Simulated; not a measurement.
Method: DFT PBE, scalar-relativistic, plane waves, PAW. Settings: cutoff 420 eV, Γ-centred meshes spaced at most about 0.3 Å⁻¹, and about 0.25 Å⁻¹ or finer for metals (2π included), Gaussian smearing. No spin polarisation.

Each guess is relaxed in cell and atoms at zero pressure, on a coarse mesh first where it starts far from rest and then on a converged one. The steps can't lower the symmetry of the start, but it can rise. Energies are static (0 K, no zero-point motion).

Two unrelaxed guesses for Zn4SnN:

A.

```yaml
crystal:
  lattice:
    - [-3.38932, 3.38932, 2.60794]
    - [3.38932, -3.38932, 2.60794]
    - [3.38932, 3.38932, -2.60794]
  atoms:
    - { symbol: Zn, position: [0.50000, 0.50000, 0.50000] }
    - { symbol: Zn, position: [0.00000, 0.00000, 0.50000] }
    - { symbol: Zn, position: [0.50000, 0.00000, 0.00000] }
    - { symbol: Zn, position: [0.00000, 0.50000, 0.00000] }
    - { symbol: Sn, position: [0.00000, 0.00000, 0.00000] }
    - { symbol: N, position: [0.50000, 0.50000, 0.00000] }
```

B.

```yaml
crystal:
  lattice:
    - [0.00000, 3.55423, 3.55423]
    - [3.55423, 0.00000, 3.55423]
    - [3.55423, 3.55423, 0.00000]
  atoms:
    - { symbol: Zn, position: [0.87011, 0.37663, 0.37663] }
    - { symbol: Zn, position: [0.37663, 0.37663, 0.37663] }
    - { symbol: Zn, position: [0.37663, 0.87011, 0.37663] }
    - { symbol: Zn, position: [0.37663, 0.37663, 0.87011] }
    - { symbol: Sn, position: [0.00000, 0.00000, 0.00000] }
    - { symbol: N, position: [0.75000, 0.75000, 0.75000] }
```

Question: Where do they end, and which end is lower?

Answer: A ends lower, by 24 meV/atom. A: I4/mmm at 20.0 Å³/atom → I4/mmm at 20.7 Å³/atom; B: F-43m at 15.0 Å³/atom → F-43m at 16.0 Å³/atom. The shortest distance is 2.41 Å (Sn–N and Zn–Zn) in the end of A and 2.56 Å (Zn–Zn) in the end of B. End of A. Conventional cell: a = 7.177 Å, c = 4.819 Å. Around Zn lie 2 Zn at 2.41 Å, 2 N at 2.81 Å and 2 Sn at 2.81 Å; Sn is surrounded by 2 N at 2.41 Å and 8 Zn at 2.81 Å; around N lie 2 Sn at 2.41 Å and 8 Zn at 2.81 Å. End of B. Conventional cell: a = 7.270 Å. Around Zn lie 6 Zn at 2.56–2.59 Å, 3 N at 3.01 Å and 3 Sn at 3.02 Å; Sn is surrounded by 12 Zn at 3.02 Å and 4 N at 3.15 Å; N has 12 Zn at 3.01 Å and 4 Sn at 3.15 Å (long contacts).

Ends held by symmetry can be saddle points. Neither end is the lowest form computed: that has space group P4/mmm (No. 123) and lies 0.37 eV/atom below the better end. Even the lowest of the cells shown lies +0.75 eV/atom against the elements. The k mesh leaves some 4 meV/atom of noise in the energy of each metallic cell. Some types were kept out of the candidates beforehand, so the set may lack a known form.
